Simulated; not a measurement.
Level of theory: DFT PBE, scalar-relativistic, plane waves, PAW. Settings: cutoff 420 eV, Γ-centred meshes spaced at most about 0.3 Å⁻¹, and about 0.25 Å⁻¹ or finer for metals (2π included), Gaussian smearing. No spin polarisation.

Each guess is relaxed in cell and atoms at zero pressure, on a coarse mesh first where it starts far from rest and then on a converged one. The steps can't lower the symmetry of the start, but it can rise. Energies are static (0 K, no zero-point motion).

Two unrelaxed guesses for ZrSiRu4:

A.

```yaml
crystal:
  lattice:
    - [0.00000, 3.44270, 3.44270]
    - [3.44270, 0.00000, 3.44270]
    - [3.44270, 3.44270, 0.00000]
  atoms:
    - { symbol: Zr, position: [0.50000, 0.50000, 0.50000] }
    - { symbol: Si, position: [0.25000, 0.25000, 0.25000] }
    - { symbol: Ru, position: [0.37211, 0.87596, 0.87596] }
    - { symbol: Ru, position: [0.87596, 0.37211, 0.87596] }
    - { symbol: Ru, position: [0.87596, 0.87596, 0.37211] }
    - { symbol: Ru, position: [0.87596, 0.87596, 0.87596] }
```

B.

```yaml
crystal:
  lattice:
    - [3.75542, 0.00000, 0.00000]
    - [0.00000, 3.75542, 0.00000]
    - [0.00000, 0.00000, 5.31741]
  atoms:
    - { symbol: Zr, position: [0.00000, 0.00000, 0.00000] }
    - { symbol: Si, position: [0.50000, 0.50000, 0.50000] }
    - { symbol: Ru, position: [0.50000, 0.00000, 0.74581] }
    - { symbol: Ru, position: [0.00000, 0.50000, 0.25419] }
    - { symbol: Ru, position: [0.50000, 0.00000, 0.25419] }
    - { symbol: Ru, position: [0.00000, 0.50000, 0.74581] }
```

Question: Which guess leads to the lower structure, and by how much?

Answer: A ends lower, by 168 meV/atom. A: F-43m at 13.6 Å³/atom → F-43m at 15.7 Å³/atom; B: P4/mmm at 12.5 Å³/atom → P4/mmm at 17.0 Å³/atom. Counting Ru or Zr atoms around Si (for each partner element, those within 1.25 times its shortest distance or 1.15 times the sum of covalent radii, where it is the nearest in units of that sum or under 1.3), the end of A has Si 16 and the end of B has Si 8. End of A. Conventional cell: a = 7.222 Å. Around Zr lie 12 Ru at 3.00 Å and 4 Si at 3.13 Å; around Si lie 12 Ru at 2.99 Å and 4 Zr at 3.13 Å; around Ru lie 6 Ru at 2.53–2.58 Å, 3 Si at 2.99 Å and 3 Zr at 3.00 Å. End of B. Conventional cell: a = 3.981 Å, c = 6.442 Å. Around Zr lie 8 Ru at 2.72 Å; around Si lie 8 Ru at 2.41 Å; Ru has 2 Si at 2.41 Å, 2 Zr at 2.72 Å and 5 Ru at 2.73–2.81 Å.

Ends held by symmetry can be saddle points. Neither end is the lowest form computed: that has space group P6/mmm (No. 191) and lies 216 meV/atom below the better end. Even the lowest of the cells shown lies +0.05 eV/atom against the elements. Some candidate types were left out of the draw beforehand, so a known form may be missing.
